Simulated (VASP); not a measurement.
**VASP 6.6.1 run: MgSe**

INCAR

```
ISMEAR = 1
ALGO = Fast
ISIF = 2
SIGMA = 0.5
GGA = PE
LWAVE = .FALSE.
IBRION = -1
EDIFF = 1E-7
NBANDS = 11
ENCUT = 520
NELM = 120
LASPH = .TRUE.
NSW = 0
PREC = Accurate
LCHARG = .FALSE.
LREAL = .FALSE.
```

KPOINTS

```
KPOINTS created by Atomic Simulation Environment
0
Gamma
8 8 8
0 0 0
```

POSCAR

```
Mg Se
 1.0000000000000000
     0.0000000000000000    3.0032769011000000    3.0032769011000000
     3.0032769011000000    0.0000000000000000    3.0032769011000000
     3.0032769011000000    3.0032769011000000    0.0000000000000000
 Mg  Se
   1   1
Cartesian
  0.0000000000000000  0.0000000000000000  0.0000000000000000
  1.5016384505499998  1.5016384505499998  1.5016384505499998
```

The recommended PBE PAW datasets give the neutral cell 8 valence electrons.

Command

```
mpirun -np 1 vasp_std
```

Task: Predict the outcome of this run.

Result: It converged. Results: gap between bands v and c on the k mesh 2.51 eV; least direct gap on the k mesh 2.51 eV; pressure -0.4 GPa. Band v is the last that the valence electrons fill when counted band by band, and c is the next.

OSZICAR

```
N       E                     dE             d eps       ncg     rms          rms(c)
DAV:   1     0.259850702950E+02    0.25985E+02   -0.32741E+03   638   0.561E+02
DAV:   2    -0.580503719830E+01   -0.31790E+02   -0.30410E+02   771   0.958E+01
DAV:   3    -0.784490379127E+01   -0.20399E+01   -0.20320E+01   785   0.256E+01
DAV:   4    -0.785913146575E+01   -0.14228E-01   -0.14226E-01   730   0.265E+00
DAV:   5    -0.785924965567E+01   -0.11819E-03   -0.11819E-03   792   0.241E-01    0.295E+00
RMM:   6    -0.753149316816E+01    0.32776E+00   -0.29983E-01   638   0.225E+00    0.181E+00
RMM:   7    -0.749915102750E+01    0.32342E-01   -0.18573E-01   654   0.189E+00    0.949E-01
RMM:   8    -0.750426153649E+01   -0.51105E-02   -0.10511E-02   661   0.663E-01    0.288E-01
RMM:   9    -0.750342357693E+01    0.83796E-03   -0.17312E-03   739   0.236E-01    0.128E-01
RMM:  10    -0.750360138147E+01   -0.17780E-03   -0.62255E-04   718   0.138E-01    0.113E-01
RMM:  11    -0.750358534576E+01    0.16036E-04   -0.54071E-05   766   0.530E-02    0.249E-02
RMM:  12    -0.750358461104E+01    0.73472E-06   -0.11596E-05   755   0.238E-02    0.608E-03
RMM:  13    -0.750358508546E+01   -0.47442E-06   -0.21713E-06   747   0.102E-02    0.199E-03
RMM:  14    -0.750358507694E+01    0.85259E-08   -0.24677E-07   691   0.363E-03
   1 F= -.75035851E+01 E0= -.75166232E+01  d E =0.391143E-01
```

On sound settings PBE gives a gap of 2.51 eV on its mesh and a pressure of -0.3 GPa for the intended cell.

The VASP run behind this (2 atoms in its input) took 15 s on one MPI rank of Intel Xeon Platinum 8488C. The host was shared, so the time is rough.
